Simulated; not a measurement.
# La (hcp type): a relaxation

Wanted: a converged relaxation for La (hcp type), and a check of what comes out. The structure is shown as the input types it.

Program: an electronic-structure code. Level of theory: DFT, LDA, PAW with the program's default frozen-core files, scalar-relativistic. These are calculated values, not measurements.

1 further run of the same task is left out (it didn't finish). Runs told in other sessions of the task aren't counted.

### 1 The system as given

Symmetry: P6_3/mmc, No. 194, hexagonal system. Conventional cell: a = 3.021 Å, b = 3.021 Å, c = 4.963 Å, α = 90.00°, β = 90.00°, γ = 120.00°. La (site symmetry -6m2) is surrounded by 12 La at 3.02 to 3.03 Å.

Structure file:

```cif
data_structure
_symmetry_space_group_name_H-M 'P 1'
_symmetry_Int_Tables_number 1
_cell_length_a 3.0206
_cell_length_b 3.0206
_cell_length_c 4.9634
_cell_angle_alpha 90.000
_cell_angle_beta 90.000
_cell_angle_gamma 120.000
_cell_volume 39.22
loop_
_atom_site_label
_atom_site_type_symbol
_atom_site_fract_x
_atom_site_fract_y
_atom_site_fract_z
_atom_site_occupancy
La1 La 0.33333 0.66667 0.25000 1
La2 La 0.66667 0.33333 0.75000 1
```

### 2 The run

input.yaml reads:

```yaml
crystal:
  lattice:
    - [3.0205788139, 0.0, 0.0]
    - [-1.510289407, 2.615897987, 0.0]
    - [0.0, 0.0, 4.963438766]
  atoms:
    - { symbol: La, position: [0.3333333333, 0.6666666667, 0.25] }
    - { symbol: La, position: [0.6666666667, 0.3333333333, 0.75] }
kpoints:
  mp_grid: { grid: [12, 12, 7] }
scf:
  occupations: { method: fermi_dirac, width: 0.08 }
  max_iter: 80
hamiltonian:
  xc: lda
  pseudopotentials: { kind: paw }
output:
  forces: true
  stress: true
relax:
  f_tol: 0.005
  max_steps: 30
  cell: { stress_tol: 0.35, fix: [volume] }
basis:
  ecutwfc: "120 eV"
```

Command:

```bash
dft run input.yaml --threads 1 --pin off --max-ram 2048MiB --backend cpu --events-out ev --progress --plain --runs-dir out
```

Q: Will this input give a usable result? If not, why, and what should change?

The program finished normally, with warnings (cutoff below recommended). It gives a pressure of 61 GPa, which is large; a structure far from rest gives such values too, whatever the setting.

In the input, basis.ecutwfc is 120 eV. The cutoff lies far under what these potentials need. The potentials' recommended cutoff is 420 eV.

The test: delete basis.ecutwfc (the default then holds).

Cost: of two timed runs behind this (inputs of 2 atoms), the shorter took 7.5 s of wall time and the longer 14 s, on one thread of Arm Neoverse V1. The hosts were shared, and the program was a development build.
